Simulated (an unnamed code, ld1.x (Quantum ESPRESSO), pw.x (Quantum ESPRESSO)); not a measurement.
## La (Z = 57): does the TM potential hold in the solid?

| Quantity | Value |
| --- | --- |
| Element | La (Z = 57) |
| Generator | ld1.x (Quantum ESPRESSO) 7.5 |
| Type | norm-conserving Troullier–Martins (Kleinman–Bylander form) |
| Functional | PBE |
| Relativity | scalar-relativistic |
| Frozen core | [Xe] |
| Valence charge | 3 |
| Reference configuration | 4f0 5d1 6s2 6p0 |
| Partial waves | 6p (bound, empty): rc 3.85 bohr; 5d (bound): rc 3.30 bohr; 4f (bound, empty): rc 1.20 bohr; 6s (bound): rc 2.75 bohr |
| Local potential | the s channel |
| Core correction | Bessel-smoothed model core, default radius (core density twice the valence density) |

Atomic tests: cutoffs needed: 10 Ry and 30 Ry (the cutoffs (Ry, on a coarse ladder) from which the occupation-weighted sum of valence levels, in a spherical-Bessel basis at the reference potential, stays within 10 and 1 mRy of its value at 400 Ry) The cutoffs count occupied waves only; the empty 4f level needs 200 Ry at the loose tolerance.; ghost test: no extra level below or beside the all-electron valence levels (p, d, f, s tested) (spherical-Bessel basis up to 400 Ry, 20 bohr box); configuration tests: 1 of 7 tests not solved or not reliable.

Crystal test: diamond La in pw.x 7.5, no spin, 8³ k-points, Fermi–Dirac smearing 0.01 Ry, cutoffs 50/200 Ry. The lattice is a test structure that the element need not adopt, and mesh and smearing are coarse.

pw.x input:

```
&control
  calculation='scf', prefix='x', pseudo_dir='./', outdir='./tmp', tstress=.true., disk_io='none'
/
&system
  ibrav=0, nat=2, ntyp=1, ecutwfc=50, ecutrho=200, nbnd=10,
  occupations='smearing', smearing='fd', degauss=0.01
/
&electrons
  conv_thr=1e-09, mixing_beta=0.4, electron_maxstep=70
/
ATOMIC_SPECIES
La 1.0 La.UPF
CELL_PARAMETERS angstrom
  0.00000000 3.35067188 3.35067188
  3.35067188 0.00000000 3.35067188
  3.35067188 3.35067188 0.00000000
ATOMIC_POSITIONS crystal
La 0.0000 0.0000 0.0000
La 0.2500 0.2500 0.2500
K_POINTS automatic
8 8 8 0 0 0
```

```bash
pw.x < La.scf.in > La.scf.out
```

Q: How does the run end?

A: It converges; the pressure is -3.69 GPa against -0.03 GPa from all-electron LAPW. The largest radius (3.85 bohr) exceeds half the bond length (2.74 bohr), so the spheres overlap, which is one possible source of error among others. This is a poor potential for the solid. The pseudo pressure rises with volume over part of the range, a mechanical instability. Atomic configuration tests: 1 of 7 tests not solved or not reliable. The logarithmic derivative shows an extra or strongly shifted pseudo pole above the reference energy (s near 0.16 Ry). The log shows:

```
     iteration #  1     ecut=    50.00 Ry     beta= 0.40
     total energy              =     -24.39490684 Ry
     estimated scf accuracy    <       0.03375266 Ry
     iteration #  2     ecut=    50.00 Ry     beta= 0.40
     total energy              =     -24.39403029 Ry
     estimated scf accuracy    <       0.00685765 Ry
     iteration #  3     ecut=    50.00 Ry     beta= 0.40
     total energy              =     -24.39553063 Ry
     estimated scf accuracy    <       0.00036863 Ry
     iteration #  4     ecut=    50.00 Ry     beta= 0.40
     c_bands:  1 eigenvalues not converged
     c_bands:  2 eigenvalues not converged
     c_bands:  2 eigenvalues not converged
     total energy              =     -24.39586045 Ry
     estimated scf accuracy    <       0.00004435 Ry
     [... 6 iterations left out ...]
     iteration # 11     ecut=    50.00 Ry     beta= 0.40
     total energy              =     -24.39589129 Ry
     estimated scf accuracy    <       0.00000002 Ry
     iteration # 12     ecut=    50.00 Ry     beta= 0.40
     total energy              =     -24.39589128 Ry
     estimated scf accuracy    <       0.00000002 Ry
     iteration # 13     ecut=    50.00 Ry     beta= 0.40
     total energy              =     -24.39589128 Ry
     estimated scf accuracy    <          2.9E-09 Ry
     iteration # 14     ecut=    50.00 Ry     beta= 0.40
     the Fermi energy is     4.8533 ev
!    total energy              =     -24.39589128 Ry
     estimated scf accuracy    <          4.6E-10 Ry
     smearing contrib. (-TS)   =      -0.01063102 Ry
     The total energy is F=E-TS. E is the sum of the following terms:
     one-electron contribution =       5.82038349 Ry
     hartree contribution      =       0.10363968 Ry
     xc contribution           =     -22.65256921 Ry
     ewald contribution        =      -7.65671421 Ry
     convergence has been achieved in  14 iterations
          total   stress  (Ry/bohr**3)                   (kbar)     P=      -36.90
     Message from routine punch:
     Nothing written, as per user request (disk_io='none')
```

Time and hardware: one of the runs behind this took 2.9 s (wall time) on one thread of Arm Neoverse V1. The machine was shared with other jobs, which can slow a run.
